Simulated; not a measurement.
Input (lattice in Å, positions in fractions of it; a bare `kind: paw` takes the build's default datasets)
```yaml
crystal:
  lattice:
    - [1.759635, -0.958581, 5.135601]
    - [0.095498, 1.861905, 5.094756]
    - [-1.592106, -0.972129, 5.079383]
  atoms:
    - { symbol: Yb, position: [0.787299, 0.630739, 0.070156], spin: 1.0 }
    - { symbol: Ga, position: [1.239455, 1.173299, 0.588701] }
    - { symbol: "N", position: [0.989663, 0.870968, 0.313863] }
    - { symbol: "N", position: [0.539358, 0.401423, -0.147895] }
kpoints:
  mp_grid: { grid: [3, 3, 3] }
hamiltonian:
  xc: pbe
  pseudopotentials: { kind: paw }
  hubbard: { sites: [{ species: Yb, l: f, u_eff: 6.0 }], projectors: atomic }
scf:
  occupations: { method: fermi_dirac, width: 0.15 }
output:
  forces: true
  stress: true
  eigenvalues: true
magnetization:
  spin_polarized: true
```

These are results of PBE+U, plane waves, PAW datasets (generated soft set 1) in a development build, not measurements.

Task: Does this run converge?

Result: Yes, in 62 iterations. It ends with a net moment of 0.79 μB.

The cell is a model and need not be the structure known for this compound. With an open f shell the self-consistent state may not be the lowest one.
